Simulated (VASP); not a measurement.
# AlAu (R-3m) in VASP: a series of runs

One crystal, AlAu, is run at these levels: PBE; tasks: single point, relaxation of cell and atoms.

All numbers are computed with VASP 6.6.1; they aren't measurements. Logs are shortened: lines on timing, memory, paths and dates and some standing lists are left out, and cuts for length are marked.

## 1. Starting point

It takes space group R-3m (No. 166, trigonal). The conventional cell has a = 3.372 Å, b = 3.372 Å, c = 11.057 Å, α = 90.00°, β = 90.00°, γ = 120.00°. Al (site symmetry -3m) is surrounded by 6 Au at 2.68 Å. Au (site symmetry -3m) has 6 Al at 2.68 Å as nearest neighbours.

The cell was built by a generator and needn't be a form met in nature.

## 2. Single point, PBE

Contents of INCAR:

```
SYSTEM = AlAu
PREC = Accurate
ENCUT = 520
EDIFF = 1E-6
ISMEAR = 0
SIGMA = 0.1
LREAL = .FALSE.
LASPH = .TRUE.
NELM = 100
ALGO = Normal
ISIF = 2
LWAVE = .FALSE.
LCHARG = .FALSE.
GGA = PE
NBANDS = 14
```

Contents of KPOINTS:

```
regular mesh
0
G
  6 6 6
  0 0 0
```

Contents of POSCAR:

```
AlAu
1.0
    1.6859673422      0.9733936989      3.6856639490
   -1.6859673422      0.9733936989      3.6856639490
    0.0000000000     -1.9467873978      3.6856639490
Al Au
1 1
Direct
    0.0000000000      0.0000000000      0.0000000000
    0.5000000000      0.5000000000      0.5000000000
```

Potentials or basis: VASP PAW PBE potentials, release 64 (Al, Au).

Command:

```sh
$ cat potpaw_PBE.64/Al/POTCAR potpaw_PBE.64/Au/POTCAR > POTCAR
$ mpirun -np 1 vasp_std > vasp.out
```

OUTCAR:

```text
SYSTEM = AlAu
   PREC = Accurate
   ENCUT = 520
   EDIFF = 1E-6
   ISMEAR = 0
   LREAL = .FALSE.
   LASPH = .TRUE.
   NELM = 100
   ISIF = 2
   GGA = PE

 ion  position               nearest neighbor table
   1  0.000  0.000  0.000-   2 2.68   2 2.68   2 2.68   2 2.68   2 2.68   2 2.68
   2  0.500  0.500  0.500-   1 2.68   1 2.68   1 2.68   1 2.68   1 2.68   1 2.68

  LATTYP: Found a trigonal (rhomboedric) cell.
 ALAT       =     4.1682250320
 COS(alpha) =     0.6727904303

  Lattice vectors:

 A1 = (   1.6859673422,   0.9733936989,   3.6856639490)
 A2 = (  -1.6859673422,   0.9733936989,   3.6856639490)
 A3 = (   0.0000000000,  -1.9467873978,   3.6856639490)

Analysis of symmetry for initial positions (statically):
=====================================================================
 Subroutine PRICEL returns:
 Original cell was already a primitive cell.

 Routine SETGRP: Setting up the symmetry group for a
 trigonal (rhombohedral) supercell.

 Subroutine GETGRP returns: Found 12 space group operations
 (whereof 12 operations were pure point group operations)
 out of a pool of 12 trial point group operations.

The static configuration has the point symmetry D_3d.

Analysis of symmetry for dynamics (positions and initial velocities):
=====================================================================
 Subroutine PRICEL returns:
 Original cell was already a primitive cell.

 Routine SETGRP: Setting up the symmetry group for a
 trigonal (rhombohedral) supercell.

 Subroutine GETGRP returns: Found 12 space group operations
 (whereof 12 operations were pure point group operations)
 out of a pool of 12 trial point group operations.

The dynamic configuration has the point symmetry D_3d.

 Subroutine INISYM returns: Found 12 space group operations
 (whereof 12 operations are pure point group operations),
 and found     1 'primitive' translations

----------------------------------------------------------------------------------------

                                     Primitive cell

  volume of cell :      36.2915

  direct lattice vectors                    reciprocal lattice vectors
     1.685967342  0.973393699  3.685663949     0.296565650  0.171222258  0.090440512
    -1.685967342  0.973393699  3.685663949    -0.296565650  0.171222258  0.090440512
     0.000000000 -1.946787398  3.685663949     0.000000000 -0.342444515  0.090440512

  length of vectors
     4.168225032  4.168225032  4.168225032     0.354186013  0.354186013  0.354186013

  position of ions in fractional coordinates (direct lattice)
     0.000000000  0.000000000  0.000000000
     0.500000000  0.500000000  0.500000000

  ion indices of the primitive-cell ions
   primitive index   ion index
                 1           1
                 2           2

----------------------------------------------------------------------------------------

 KPOINTS: regular mesh

Automatic generation of k-mesh.
 Grid dimensions read from file:
 generate k-points for:    6    6    6

 Generating k-lattice:

  Cartesian coordinates                     Fractional coordinates (reciprocal lattice)
     0.049427608  0.028537043  0.015073419     0.166666667 -0.000000000 -0.000000000
    -0.049427608  0.028537043  0.015073419    -0.000000000  0.166666667 -0.000000000
     0.000000000 -0.057074086  0.015073419    -0.000000000 -0.000000000  0.166666667

  Length of vectors
     0.059031002  0.059031002  0.059031002

  Shift w.r.t. Gamma in fractional coordinates (k-lattice)
     0.000000000  0.000000000  0.000000000

 Subroutine IBZKPT returns following result:
 ===========================================

 Found     32 irreducible k-points:

 Following reciprocal coordinates:
            Coordinates               Weight
  0.000000  0.000000  0.000000      1.000000
  0.166667 -0.000000  0.000000      6.000000
  0.333333 -0.000000  0.000000      6.000000
  0.500000 -0.000000  0.000000      3.000000
  0.166667  0.166667  0.000000      6.000000
  0.333333  0.166667  0.000000     12.000000
[... 16 lines left out ...]
  0.500000  0.500000  0.166667      6.000000
 -0.333333  0.500000  0.166667     12.000000
 [... further k-points ...]
   k-points           NKPTS =     32   k-points in BZ     NKDIM =     32   number of bands    NBANDS=     14
   number of dos      NEDOS =    301   number of ions     NIONS =      2
   total plane-waves  NPLWV =  32768
   dimension x,y,z NGX =    32 NGY =   32 NGZ =   32
   dimension x,y,z NGXF=    64 NGYF=   64 NGZF=   64
   ions per type =               1   1
   NGX,Y,Z   is equivalent  to a cutoff of  12.76, 12.76, 12.76 a.u.
   NGXF,Y,Z  is equivalent  to a cutoff of  25.53, 25.53, 25.53 a.u.
 SYSTEM =  AlAu
   PREC   = accura    normal or accurate (medium, high low for compatibility)
   ISTART =      0    job   : 0-new  1-cont  2-samecut
   ICHARG =      2    charge: 1-file 2-atom 10-const
   ISPIN  =      1    spin polarized calculation?
   LNONCOLLINEAR =      F non collinear calculations
   LSORBIT =      F    spin-orbit coupling
   LASPH  =      T    aspherical Exc in radial PAW
   ENCUT  =  520.0 eV  38.22 Ry    6.18 a.u.   7.75  7.75  7.75*2*pi/ulx,y,z
   NELM   =    100;   NELMIN=  2; NELMDL= -5     # of ELM steps
   EDIFF  = 0.1E-05   stopping-criterion for ELM
   LREAL  =      F    real-space projection
   EDIFFG = 0.1E-04   stopping-criterion for IOM
   NSW    =      0    number of steps for IOM
   IBRION =     -1    ionic relax: 0-MD 1-quasi-New 2-CG
   NFREE  =      0    steps in history (QN), initial steepest desc. (CG)
   ISIF   =      2    stress and relaxation
   ISYM   =      2    0-nonsym 1-usesym 2-fastsym
   POTIM  = 0.5000    time-step for ionic-motion
   TEBEG  =    0.0;   TEEND  =   0.0 temperature during run
   PSTRESS=    0.0 pullay stress
   NELECT =      14.0000    total number of electrons
   NUPDOWN=      -1.0000    fix difference up-down
   EMIN   =  10.00;   EMAX   =-10.00  energy-range for DOS
   EFERMI =   0.00;   METHOD = LEGACY
   ISMEAR =     0;   SIGMA  =   0.10  broadening in eV -4-tet -1-fermi 0-gaus
   EFERMI_NEDOS =   21; number of points for ismear=-14 and -15
   IALGO  =     38    algorithm
   IMIX   =      4    mixing-type and parameters
     AMIX     =   0.40;   BMIX     =  1.00
     AMIX_MAG =   1.60;   BMIX_MAG =  1.00
  volume/ion in A,a.u.               =      18.15       122.45
  Fermi-wavevector in a.u.,A,eV,Ry     =   1.191743  2.252068 19.323694  1.420251
  Thomas-Fermi vector in A             =   2.327798
   LORBIT       =      0    0 simple, 1 ext, 2 COOP (PROOUT), +10 PAW based schemes
   GGA     = PE    functional components
   LHFCALC =     F    Hartree Fock is set to
   AEXX    =    0.0000 exact exchange contribution
   IVDW    =     0    specifies the selected vdW correction
   LEPSILON=     F    determine dielectric tensor
   LRPA    =     F    only Hartree local field effects (RPA)
 non-spin polarized calculation
 Gauss-broadening in eV      SIGMA  =   0.10
  energy-cutoff  :      520.00
  volume of cell :       36.29
 maximum number of plane-waves:      1000
   NGX = 15   NGY = 15   NGZ = 15

 number of electron      14.0000000 magnetization

 Free energy of the ion-electron system (eV)
  ---------------------------------------------------
  ext. energy  EPLUGINS =         0.00000000
  ---------------------------------------------------
  free energy    TOTEN  =        -7.56777855 eV

  energy without entropy =       -7.56312178  energy(sigma->0) =       -7.56545016

 E-fermi :   7.9880     XC(G=0): -11.0347

 val. band max:        7.9790641363   @ k =  -0.1667   0.3333   0.1667
 cond. band min:       8.3174510013   @ k =   0.3333   0.1667   0.0000
 fundamental gap:      0.3383868650
 Fermi energy:         7.9880108771

 k-point     1 :       0.0000    0.0000    0.0000
  band No.  band energies     occupation
      1      -2.1649      2.00000
      2       2.2470      2.00000
      3       3.0196      2.00000
      4       3.0196      2.00000
      5       3.3276      2.00000
      6       3.3276      2.00000
      7       8.6872      0.00000
      8      13.2232      0.00000
      9      14.6480      0.00000
     10      14.6480      0.00000
     11      18.5594      0.00000
     12      19.4064      0.00000
     13      19.4064      0.00000
     14      20.3582      0.00000

 k-point     2 :       0.1667   -0.0000    0.0000
  band No.  band energies     occupation
      1      -1.6011      2.00000
      2       2.4100      2.00000
      3       2.8291      2.00000
      4       3.0730      2.00000
      5       3.1104      2.00000
      6       3.3893      2.00000
      7       9.1089      0.00000
      8      12.2329      0.00000
      9      13.7651      0.00000
     10      14.5059      0.00000
     11      16.6572      0.00000
     12      18.2239      0.00000
     13      19.2849      0.00000
     14      20.0200      0.00000

 k-point     3 :       0.3333   -0.0000    0.0000
  band No.  band energies     occupation
      1      -0.0708      2.00000
      2       2.0813      2.00000
      3       2.7640      2.00000
      4       2.9316      2.00000
      5       3.1772      2.00000
      6       3.9524      2.00000
      7       7.7263      1.99979
      8      10.7923      0.00000
      9      14.4323      0.00000
     10      14.8419      0.00000
     11      15.0055      0.00000
     12      15.4880      0.00000
     13      16.5025      0.00000
     14      19.8150      0.00000
[... 324 lines left out ...]
 k-point    23 :       0.5000    0.5000    0.1667
  band No.  band energies     occupation
      1       0.5716      2.00000
      2       2.1959      2.00000
      3       3.2193      2.00000
      4       3.2660      2.00000
      5       3.4316      2.00000
      6       3.9717      2.00000
      7       5.3887      2.00000
      8       8.9566      0.00000
      9      11.5871      0.00000
     10      13.2934      0.00000
     11      15.8461      0.00000
     12      21.0064      0.00000
     13      21.7207      0.00000
     14      22.2854      0.00000

 k-point    24 :      -0.3333    0.5000    0.1667
  band No.  band energies     occupation
      1       0.9587      2.00000
      2       2.3941      2.00000
      3       2.8068      2.00000
      4       3.1396      2.00000
      5       3.6281      2.00000
      6       5.4898      2.00000
      7       6.1104      2.00000
      8       7.3303      2.00000
      9       9.0480      0.00000
     10      13.4555      0.00000
     11      17.6624      0.00000
     12      18.2239      0.00000
     13      21.1656      0.00000
     14      21.8053      0.00000

 [... further k-points ...]

------------------------ aborting loop because EDIFF is reached ----------------------------------------

  FORCE on cell =-STRESS in cart. coord.  units (eV):
  Direction    XX          YY          ZZ          XY          YZ          ZX
  --------------------------------------------------------------------------------------
  -------------------------------------------------------------------------------------
  Total       -0.0397683     -0.0397683      0.0013618      0.0000000      0.0000000      0.0000000
  in kB       -1.7556707     -1.7556707      0.0601189      0.0000000      0.0000000      0.0000000
  external PRESSURE =      -1.1504075 kB  Pullay stress =       0.0000000 kB

 VOLUME and BASIS-vectors are now :
 -----------------------------------------------------------------------------
  energy-cutoff  :      520.00
  volume of cell :       36.29
      direct lattice vectors                 reciprocal lattice vectors
     1.685967342  0.973393699  3.685663949     0.296565650  0.171222258  0.090440512
    -1.685967342  0.973393699  3.685663949    -0.296565650  0.171222258  0.090440512
     0.000000000 -1.946787398  3.685663949     0.000000000 -0.342444515  0.090440512

 POSITION                                       TOTAL-FORCE (eV/Angst)
 -----------------------------------------------------------------------------------
      0.00000      0.00000      0.00000         0.000000     -0.000000      0.000000
      0.00000      0.00000      5.52850         0.000000      0.000000     -0.000000
 -----------------------------------------------------------------------------------
    total drift:                               -0.000000      0.000000      0.000000

  FREE ENERGIE OF THE ION-ELECTRON SYSTEM (eV)
  ---------------------------------------------------
  free  energy   TOTEN  =        -7.5677785469 eV

  energy  without entropy=       -7.5631217824  energy(sigma->0) =       -7.56545016
```

Wall time 11 s (1 thread of Intel Xeon Platinum 8488C (Sapphire Rapids), shared host); peak memory 0.17 GiB.

What came out:

```
Free energy            : -7.5678 eV
Pressure               : -0.1 GPa
Band gap on the k mesh : none (metal or under the smearing width)
```

Stress tensor (GPa, compression positive):
```
-0.18  0.00  0.00
 0.00 -0.18  0.00
 0.00  0.00  0.01
```

Levels at points of the mesh, in eV from the Fermi level:
| k point | band 3 | band 4 | band 5 | band 6 | band 7 | band 8 | band 9 | band 10 | band 11 | band 12 |
| --- | --- | --- | --- | --- | --- | --- | --- | --- | --- | --- |
| (0.00, 0.00, 0.00) | -4.97 | -4.97 | -4.66 | -4.66 | 0.70 | 5.24 | 6.66 | 6.66 | 10.57 | 11.42 |
| (0.50, 0.00, 0.00) | -5.16 | -4.92 | -4.88 | -3.69 | -2.21 | 3.11 | 5.56 | 6.34 | 6.82 | 7.01 |
| (0.50, 0.50, 0.00) | -4.72 | -4.58 | -3.67 | -3.40 | -1.75 | -0.60 | 2.79 | 2.91 | 7.68 | 12.38 |
| (0.50, 0.50, 0.50) | -5.10 | -5.10 | -4.48 | -4.41 | -4.41 | 7.94 | 7.94 | 8.16 | 8.67 | 8.67 |

Caveat: the k mesh is coarse (spacing up to 0.37 Å⁻¹), so the values aren't converged.

## 3. Relaxation of cell and atoms, PBE

This run uses another cell than the first one, of 17.83 Å³/atom, 0.982 times its volume.

Contents of INCAR:

```
ALGO     = Normal         # electronic algorithm
EDIFF    = 1E-7           # SCF threshold, eV
EDIFFG   = -0.04          # ionic threshold
ENCUT    = 600            # plane-wave cutoff, eV
GGA      = PE             # functional
IBRION   = 2              # ionic algorithm
ISIF     = 3              # what is computed and relaxed
ISMEAR   = 0              # smearing method
LASPH    = T              # aspherical terms in the spheres
LCHARG   = F              # write CHGCAR
LREAL    = F              # projectors in reciprocal space
LWAVE    = F              # write WAVECAR
NELM     = 100            # most SCF steps
NSW      = 90             # ionic steps
PREC     = Accurate       # precision mode
SIGMA    = 0.1            # smearing width, eV
```

Contents of KPOINTS:

```
k-points
0
Gamma
  6 6 6
```

Contents of POSCAR:

```
AlAu
1.0
    1.8380159581      1.0611790082      3.0467978402
   -1.8380159581      1.0611790082      3.0467978402
    0.0000000000     -2.1223580165      3.0467978402
Al Au
1 1
Direct
    0.0000000000      0.0000000000      0.0000000000
    0.5000000000      0.5000000000      0.5000000000
```

Potentials or basis: VASP PAW PBE potentials, release 64 (Al, Au).

Command:

```sh
$ cat potpaw_PBE.64/Al/POTCAR potpaw_PBE.64/Au/POTCAR > POTCAR
$ mpirun -np 1 vasp_std > vasp.out
```

Run time: 2.3 min. Hardware: 1 thread of Intel Xeon Platinum 8488C (Sapphire Rapids), shared host; peak memory 0.18 GiB.

Results (log left out):

```
Free energy                            : -7.5816 eV
Relaxed volume                         : 17.55 Å³/atom
Relaxed cell                           : a = 4.349 Å, b = 4.349 Å, c = 4.349 Å, α = 43.31°, β = 43.31°, γ = 43.31°
Space group after relaxing (to 0.05 Å) : R-3m (No. 166)
Energy gained by relaxing              : 92.0 meV/atom
Ionic steps                            : 15
Pressure after relaxing                : 0.0 GPa
Band gap on the k mesh                 : none (metal or under the smearing width)
```

Stress tensor (GPa, compression positive):
```
 0.20  0.00  0.00
 0.00  0.20  0.00
 0.00  0.00 -0.26
```

Step by step:
```
step  energy change (eV)  largest force (eV/Å)  pressure (GPa)  volume (Å³)
   1              0.0000                0.0000            7.27        35.66
   2             -0.0348                0.0000           -3.94        39.99
   3             -0.0567                0.0000           -0.25        38.22
   4             -0.0617                0.0000           -0.26        38.19
   5             -0.0670                0.0000           -0.35        38.13
   6             -0.0840                0.0000           -0.91        37.97
   7             -0.1468                0.0000           -1.18        37.45
   8             -0.1577                0.0000           -1.55        37.16
   9             -0.1641                0.0000           -1.66        36.47
  10             -0.1738                0.0000            1.26        35.11
  11             -0.1739                0.0000            1.78        34.91
  12             -0.1760                0.0000            2.35        34.62
  13             -0.1762                0.0000            2.60        34.52
  14             -0.1800                0.0000            1.94        34.66
  15             -0.1839                0.0000            0.05        35.10
```

Final structure:
```
Al Au
1.0
     1.60480    0.92653    3.93466
    -1.60480    0.92653    3.93466
     0.00000   -1.85306    3.93466
Al Au
1 1
Direct
  0.00000 0.00000 0.00000
  0.50000 0.50000 0.50000
```

Levels at points of the mesh, in eV from the Fermi level:
| k point | band 3 | band 4 | band 5 | band 6 | band 7 | band 8 | band 9 | band 10 | band 11 |
| --- | --- | --- | --- | --- | --- | --- | --- | --- | --- |
| (0.00, 0.00, 0.00) | -4.65 | -4.65 | -4.18 | -4.18 | -0.38 | 3.73 | 8.23 | 8.23 | 11.70 |
| (0.50, 0.00, 0.00) | -4.92 | -4.66 | -4.40 | -3.09 | -1.37 | 2.67 | 5.11 | 6.86 | 7.92 |
| (0.50, 0.50, 0.00) | -4.56 | -4.38 | -3.26 | -3.08 | -0.89 | -0.63 | 2.92 | 4.05 | 8.39 |
| (0.50, 0.50, 0.50) | -4.70 | -4.70 | -4.62 | -4.04 | -4.04 | 8.84 | 9.33 | 9.33 | 9.93 |

The run has no spin-orbit coupling, so splittings on Au are missing.

## 4. Single point, PBE

This run uses another cell than the first one, of 17.40 Å³/atom, 0.959 times its volume.

Contents of INCAR:

```
PREC = Accurate
ENCUT = 520
EDIFF = 1E-7
ISMEAR = 0
SIGMA = 0.1
LREAL = F
LASPH = T
NELM = 100
ALGO = Fast
ISIF = 2
LWAVE = F
LCHARG = F
GGA = PE
NBANDS = 14
```

Contents of KPOINTS:

```
regular mesh
0
Gamma
  24 24 24
```

Contents of POSCAR:

```
AlAu
1.0
    1.5825500441      0.9136856940      4.0103185592
   -1.5825500441      0.9136856940      4.0103185592
    0.0000000000     -1.8273713879      4.0103185592
Al Au
1 1
Direct
    0.0000000000      0.0000000000      0.0000000000
    0.5000000000      0.5000000000      0.5000000000
```

Command:

```sh
$ cat potpaw_PBE.64/Al/POTCAR potpaw_PBE.64/Au/POTCAR > POTCAR
$ mpirun -np 1 vasp_std > vasp.out
```

It took 16 min on 1 thread of Intel Xeon Platinum 8488C (Sapphire Rapids), shared host; peak memory 0.77 GiB.

It converged, with:

- Free energy: -7.5673 eV
- Pressure: -0.2 GPa
- Band gap on the k mesh: none (metal or under the smearing width)

Stress tensor (GPa, compression positive):
```
-0.10  0.00  0.00
 0.00 -0.10  0.00
 0.00  0.00 -0.27
```

Levels at points of the mesh, in eV from the Fermi level:
| k point | band 5 | band 6 | band 7 | band 8 | band 9 | band 10 |
| --- | --- | --- | --- | --- | --- | --- |
| (0.00, 0.00, 0.00) | -4.33 | -4.33 | -0.94 | 3.02 | 8.46 | 8.46 |
| (0.50, 0.00, 0.00) | -4.53 | -3.22 | -1.43 | 2.29 | 4.69 | 6.69 |
| (0.50, 0.50, 0.00) | -3.49 | -3.22 | -0.94 | -0.90 | 2.63 | 4.16 |
| (0.50, 0.50, 0.50) | -4.92 | -4.21 | -4.21 | 8.57 | 9.47 | 9.47 |

Spin-orbit coupling is left out, which matters for the levels of Au.

## 5. The runs side by side

| task | cell | k mesh | cutoff (eV) | mesh quality | gap on the mesh (eV) | pressure (GPa) |
| --- | --- | --- | --- | --- | --- | --- |
| single point | R-3m, 18.15 Å³/atom | 6 × 6 × 6 | 520 | coarse | none | -0.1 |
| relaxation of cell and atoms | relaxed | 6 × 6 × 6 | 600 | not flagged | none | 0.0 |
| single point | R-3m, 17.4 Å³/atom | 24 × 24 × 24 | 520 | not flagged | none | -0.2 |

Alike in all rows: level PBE; potentials or basis VASP PAW PBE potentials, release 64 (Al, Au); no spin polarisation; smearing gaussian 0.1 eV.

Caveats: some runs use coarse meshes.

Total energies depend on the potentials used, so only differences within one code and one set of settings carry meaning.
